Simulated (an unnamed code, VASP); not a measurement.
**One calculation of CuO, two programs**

File INCAR:

```
SYSTEM = CuO
PREC     = Accurate       ! precision mode
ENCUT    = 580            ! plane-wave cutoff, eV
EDIFF    = 1E-6           ! SCF threshold, eV
ISMEAR   = -1             ! smearing method
SIGMA    = 0.05           ! smearing width, eV
LREAL    = .False.        ! projectors in reciprocal space
LASPH    = .True.         ! aspherical terms in the spheres
NELM     = 80             ! most SCF steps
ALGO     = Normal         ! electronic algorithm
ISIF     = 3              ! what is computed and relaxed
LWAVE    = .False.        ! write WAVECAR
LCHARG   = .False.        ! write CHGCAR
GGA      = PE             ! functional
IBRION   = 2              ! ionic algorithm
NSW      = 40             ! ionic steps
EDIFFG   = -0.02          ! ionic threshold
```

File KPOINTS:

```
regular mesh
0
Gamma
  11 11 10
  0 0 0
```

POSCAR

```
CuO
1.0
    2.8363251100      0.0000000000      0.0000000000
   -1.4181625500      2.4563296000      0.0000000000
    0.0000000000      0.0000000000      2.7681127800
Cu O
1 1
Direct
    0.0000000000      0.0000000000      0.0000000000
    0.6666666667      0.3333333333      0.5000000000
```

Contents of input.yaml:

```yaml
crystal:
  lattice:
    - [2.83632511, 0.0, 0.0]
    - [-1.41816255, 2.4563296, 0.0]
    - [0.0, 0.0, 2.76811278]
  atoms:
    - { symbol: Cu, position: [0.0, 0.0, 0.0] }
    - { symbol: O, position: [0.6666666667, 0.3333333333, 0.5] }
hamiltonian:
  xc: pbe
  pseudopotentials: { kind: paw }
kpoints:
  mp_grid: { grid: [11, 11, 10] }
scf:
  occupations: { method: fermi_dirac, width: 0.05 }
output:
  forces: true
  stress: true
  eigenvalues: true
  write_density: true
  write_potential: true
  elf: true
  volumetric_format: npy
relax:
  f_tol: 0.01
  max_steps: 40
  cell: { stress_tol: 0.05 }
```

Measurements of this composition are mostly on another form, of space group No. 15.

Alike in both runs: task relaxation of cell and atoms; functional PBE; k mesh 11 × 11 × 10; occupations fermi-dirac, width 0.05 eV; no spin polarisation.

|  | VASP | unnamed code |
| --- | --- | --- |
| version | VASP 6.6.1 | unnamed code |
| potentials or method | VASP PAW PBE potentials, release 54 (Cu, O) | unnamed-code PAW |
| plane-wave cutoff (eV) | 580 | 420 |
| valence electrons in the cell | 17 | 25 |

```tsv
	VASP	unnamed code	unnamed code less VASP
gap on the k mesh at the Fermi level, each at its own relaxed structure (eV)	none	none	-
relaxed volume (Å³/atom)	9.70	9.69	-0.014
relaxed cell length with the largest relative difference (Å)	2.887	2.885	-0.0022
energy change over the relaxation (meV/atom)	-10	-9	+0.2
```

A gap of «none» marks a metal or a gap that the smearing closes. The two sets of potentials don't hold the same shells in valence.

Caveats: an odd number of electrons without spin polarisation forces a metal; a magnetic or distorted state may lie lower; the run has no spin polarisation; semilocal functionals often make such compounds metallic where correlation or magnetic order opens a gap, which also shifts bond lengths; the plane-wave basis is chosen anew once the cell has moved, so the energies of steps on either side of that aren't comparable (unnamed code); the pressure holds a Pulay correction of +0.7 GPa for the finite cutoff (unnamed code). With open d or f shells a metallic result of PBE can be an artefact of self-interaction; +U or a hybrid may open a gap.

How long it took:

|  | VASP | unnamed code |
| --- | --- | --- |
| wall time | not given | 13 s |
| run on | 1 core | 2 threads |
| processor | Intel Xeon 6975P-C (Granite Rapids) | Arm Neoverse V2 |
| launch command | `mpirun -np 1 vasp_std > vasp.out` | `dft run input.yaml --threads 2 --pin off --max-ram 5632MiB --backend cpu --events-out ev --progress --plain --runs-dir out` |

Each time is that of a single run on a host shared with other jobs, which can slow it. The unnamed code's time covers its whole relaxation, of 7 steps. The unnamed code was a development build. These times show the scale of the cost.
